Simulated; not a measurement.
## Eigenvalues along a path: RbBr

```
Rb Br
1.0
     0.00000    3.45595    3.45595
     3.45595    0.00000    3.45595
     3.45595    3.45595    0.00000
Rb Br
1 1
Cartesian
  0.0000 0.0000 0.0000
  3.4560 3.4560 3.4560
```

The base volume is that of a database entry, with shape and atoms relaxed on PAW files at held volume, so it needn't be at zero pressure; the structure needn't be the stable phase, at rest or compressed.

Computed with an electronic-structure code; functional r²SCAN, scalar-relativistic. Settings: a Γ-centred 7×7×7 k mesh, Fermi–Dirac smearing of 0.03 eV, no spin polarisation. Methods: LAPW: all electrons, basis error target 1 meV/atom.

Path points, in fractions of the reciprocal vectors: Γ (0.000, 0.000, 0.000), X (0.500, 0.000, 0.500), U (0.625, 0.250, 0.625), K (0.375, 0.375, 0.750), L (0.500, 0.500, 0.500), W (0.500, 0.250, 0.750). The distance column jumps between branches of the path. Levels in eV from the valence-band top; bands 18 to 27, counted from the lowest band of the run. The gap is 4.90 eV, the pressure 0.08 GPa.

```
# k(1/Å) point b18 b19 b20 b21 b22 b23 b24 b25 b26 b27
0.000 Γ -12.58 -8.75 -8.75 -8.75 0.00 0.00 0.00 4.90 7.88 7.88
0.130 - -12.58 -8.75 -8.75 -8.74 -0.10 -0.01 -0.01 5.06 7.71 8.01
0.260 - -12.59 -8.76 -8.76 -8.73 -0.31 -0.04 -0.04 5.47 7.34 8.39
0.390 - -12.58 -8.77 -8.77 -8.73 -0.51 -0.08 -0.08 5.99 6.94 9.00
0.519 - -12.57 -8.79 -8.79 -8.77 -0.59 -0.11 -0.11 6.55 6.58 9.51
0.649 - -12.55 -8.83 -8.80 -8.80 -0.57 -0.14 -0.14 6.31 7.12 9.75
0.779 - -12.54 -8.89 -8.81 -8.81 -0.51 -0.15 -0.15 6.15 7.62 9.74
0.909 X -12.53 -8.91 -8.81 -8.81 -0.47 -0.16 -0.16 6.09 7.85 9.59
0.955 - -12.53 -8.91 -8.81 -8.81 -0.47 -0.17 -0.16 6.11 7.87 9.55
1.001 - -12.53 -8.91 -8.81 -8.81 -0.47 -0.19 -0.17 6.16 7.94 9.45
1.047 - -12.53 -8.91 -8.81 -8.81 -0.46 -0.23 -0.18 6.24 8.05 9.31
1.093 - -12.54 -8.90 -8.81 -8.80 -0.45 -0.28 -0.19 6.35 8.19 9.14
1.139 - -12.54 -8.90 -8.80 -8.79 -0.44 -0.34 -0.21 6.49 8.38 8.96
1.185 - -12.55 -8.89 -8.80 -8.78 -0.42 -0.40 -0.23 6.64 8.60 8.78
1.230 U -12.55 -8.88 -8.79 -8.77 -0.46 -0.41 -0.25 6.82 8.59 8.84
1.787 K -12.55 -8.88 -8.79 -8.77 -0.46 -0.41 -0.25 6.82 8.59 8.84
1.925 - -12.57 -8.86 -8.78 -8.75 -0.64 -0.35 -0.30 7.32 8.09 9.20
2.063 - -12.59 -8.83 -8.76 -8.73 -0.72 -0.32 -0.27 7.37 7.72 9.29
2.200 - -12.60 -8.80 -8.75 -8.72 -0.69 -0.28 -0.19 6.87 7.51 8.90
2.338 - -12.59 -8.78 -8.75 -8.72 -0.54 -0.21 -0.11 6.20 7.47 8.46
2.476 - -12.59 -8.76 -8.75 -8.73 -0.31 -0.11 -0.05 5.56 7.58 8.14
2.614 - -12.58 -8.75 -8.75 -8.74 -0.09 -0.03 -0.01 5.09 7.77 7.94
2.751 Γ -12.58 -8.75 -8.75 -8.75 0.00 0.00 0.00 4.90 7.88 7.88
2.864 - -12.58 -8.75 -8.75 -8.75 -0.06 -0.02 -0.02 5.03 7.82 7.94
2.976 - -12.59 -8.75 -8.75 -8.74 -0.21 -0.06 -0.06 5.37 7.72 8.12
3.089 - -12.59 -8.75 -8.75 -8.73 -0.42 -0.13 -0.13 5.86 7.65 8.42
3.201 - -12.60 -8.75 -8.75 -8.72 -0.62 -0.20 -0.20 6.40 7.69 8.82
3.314 - -12.61 -8.75 -8.75 -8.71 -0.78 -0.27 -0.27 6.86 7.86 9.31
3.426 - -12.61 -8.76 -8.76 -8.70 -0.89 -0.31 -0.31 7.14 8.09 9.83
3.539 L -12.62 -8.76 -8.76 -8.70 -0.93 -0.32 -0.32 7.23 8.19 10.15
3.630 - -12.61 -8.76 -8.76 -8.71 -0.91 -0.33 -0.32 7.25 8.16 10.07
3.722 - -12.61 -8.78 -8.76 -8.72 -0.85 -0.33 -0.32 7.31 8.08 9.91
3.814 - -12.59 -8.80 -8.78 -8.73 -0.77 -0.33 -0.31 7.38 7.95 9.74
3.906 - -12.58 -8.82 -8.81 -8.73 -0.67 -0.34 -0.31 7.45 7.81 9.46
3.998 - -12.57 -8.84 -8.84 -8.73 -0.57 -0.34 -0.31 7.51 7.67 9.23
4.089 - -12.56 -8.86 -8.86 -8.73 -0.49 -0.34 -0.33 7.54 7.58 9.08
4.181 W -12.55 -8.86 -8.86 -8.73 -0.46 -0.34 -0.34 7.55 7.55 9.03
4.246 - -12.55 -8.87 -8.85 -8.74 -0.44 -0.38 -0.31 7.20 7.92 8.90
4.311 - -12.55 -8.88 -8.84 -8.75 -0.41 -0.40 -0.27 6.88 8.31 8.67
4.376 - -12.54 -8.89 -8.83 -8.76 -0.43 -0.34 -0.24 6.61 8.43 8.68
4.441 - -12.54 -8.90 -8.82 -8.78 -0.45 -0.28 -0.20 6.39 8.21 9.03
4.506 - -12.53 -8.91 -8.82 -8.80 -0.46 -0.22 -0.18 6.22 8.02 9.32
4.571 - -12.53 -8.91 -8.82 -8.81 -0.47 -0.17 -0.16 6.12 7.89 9.52
4.636 X -12.53 -8.91 -8.81 -8.81 -0.47 -0.16 -0.16 6.09 7.85 9.59
```

The run behind this (2 atoms in its input) took 7.5 s (wall time) on one thread of Intel Xeon Platinum 8488C (Sapphire Rapids), with a peak memory of 0.35 GiB. Launch command: `dft run input.yaml --threads 1 --pin off --max-ram 2048MiB --backend cpu --events-out ev --progress --plain --runs-dir out`. The host was shared with other jobs. The program was a development build.
